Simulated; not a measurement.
**Ca2Si with Ag replacing Ca — gradients around a point defect**

Defect: Ag replacing Ca, cell charge -1, 24 atoms; a supercell of Ca2Si (space group Pnma) built from a computed structure from the Materials Project (it need not be an observed phase), with the ions relaxed around the defect (PBE).

Space group Cm (No. 8); a = 15.2109, b = 9.6643, c = 11.7999 Å, β = 130.13°.

| site | Wyckoff | site symmetry | x | y | z |
| --- | --- | --- | --- | --- | --- |
| Ag | 2a | m | 0.1628 | 0.0000 | 0.9546 |
| Ca2 | 2a | m | 0.6637 | 0.0000 | 0.9183 |
| Ca3 | 4b | 1 | 0.0850 | 0.2474 | 0.0711 |
| Ca5 | 2a | m | 0.7303 | 0.0000 | 0.5780 |
| Ca6 | 2a | m | 0.2558 | 0.0000 | 0.5699 |
| Ca7 | 4b | 1 | 0.5114 | 0.2533 | 0.4253 |
| Ca9 | 4b | 1 | 0.2699 | 0.7836 | 0.8237 |
| Ca11 | 2a | m | 0.4639 | 0.0000 | 0.1700 |
| Ca12 | 2a | m | 0.4692 | 0.5000 | 0.1677 |
| Ca13 | 4b | 1 | 0.9643 | 0.7781 | 0.6915 |
| Ca15 | 2a | m | 0.7915 | 0.0000 | 0.3218 |
| Ca16 | 2a | m | 0.7933 | 0.5000 | 0.3063 |
| Si17 | 4b | 1 | 0.6981 | 0.7556 | 0.3945 |
| Si19 | 2a | m | 0.0663 | 0.0000 | 0.6119 |
| Si20 | 2a | m | 0.0422 | 0.5000 | 0.5973 |
| Si21 | 4b | 1 | 0.2989 | 0.2441 | 0.1014 |
| Si23 | 2a | m | 0.9501 | 0.0000 | 0.8906 |
| Si24 | 2a | m | 0.4555 | 0.0000 | 0.8987 |

One atom of each set is listed; the run and its k-mesh use a cell of 24 atoms with edges of 10.23, 11.80, 9.01 Å.

Computed with an electronic-structure code: DFT, r2SCAN, plane waves and PAW, scalar-relativistic, 500 eV cutoff, Γ-centred 3×3×3 k-points, Fermi–Dirac smearing 0.01 eV, cell charge -1.

Conventions: |V_zz| ≥ |V_yy| ≥ |V_xx|, η = (V_xx − V_yy)/V_zz, C_Q = eQV_zz/h.

Moments used: Q(43Ca) = -40.80 mb. A dash for C_Q marks nuclei without such a moment.

The last gradient column comes from a run on the pure host: its own cell of 12 atoms at the same lattice, r2SCAN, 4×6×3 k-points, ions relaxed with PBE. Small differences can come from the two k-meshes.

**Question.** List the sites by distance from the defect with their parameters.

**Answer.** The run is not spin-polarised.

```
site  atoms alike  distance (Å)  V_zz (10²¹ V/m²)     η  C_Q (MHz)  V_zz (η) in the pure host
  Ag            1          0.00              7.30  0.19          –             Ca 1.34 (0.09)
Si23            1          2.81              2.96  0.13          –                0.46 (0.49)
Si21            2          2.87              2.86  0.37          –                0.46 (0.49)
Ca16            1          3.25             -0.37  0.51      0.361                1.02 (0.43)
Si19            1          3.30              3.04  0.75          –                0.46 (0.49)
 Ca3            2          3.33              1.19  0.54      -1.17                1.34 (0.09)
Ca15            1          5.77              1.65  0.04      -1.62                1.02 (0.43)
Si20            1          5.87             -0.32  0.13          –                0.46 (0.49)
```

The nearest sites are listed, then the nearest (where missing) and the farthest of each element: 8 of 18 sites, with |V_zz| up to 2.16 on the others.

Against the pure host, among the host's own atoms, the gradient tensor moves most on Si21 at 2.87 Å, by 3.09 along its most changed direction (V_zz from 0.46 to 2.86, now along another axis); on Si20, the farthest listed (5.87 Å), it moves by 0.53. On Si23, Si21, Ca16, Si19 and Si20 the largest value lies along another axis than in the host, so the two V_zz can't be compared directly.

The impurity has 4 Si at 2.81–3.30 Å, 8 Ca at 3.25–3.56 Å.

The defect repeats with the cell of 24 atoms, so it feels its images. Ca15 and Si20 lie about as near to a second image as to the first, so V_zz and η there (zeros too) aren't those beside a lone defect. The relaxation keeps the site symmetry m of the start, so the impurity can move only within its mirror plane; a start off the site could end lower. A uniform background compensates the cell's charge. Without spin–orbit coupling (the program notes it for Ag) the gradients can shift by some per cent, and by up to a factor of two as the program warns. With a gap of 0.3 eV on this mesh, small gradients can still move by 0.1 × 10²¹ V/m² or more as the k-mesh gets denser.

Timing: of two timed runs behind this (inputs of 12 to 24 atoms), the shorter took 94 s of wall time and the longer 7 min, on one thread of Arm Neoverse V1 or Arm Neoverse V2. Launch command: `dft run input.yaml --threads 1 --pin off --max-ram 3072MiB --backend cpu --events-out ev --progress --plain --runs-dir out`. The machines were shared with other jobs. The program was a development build.
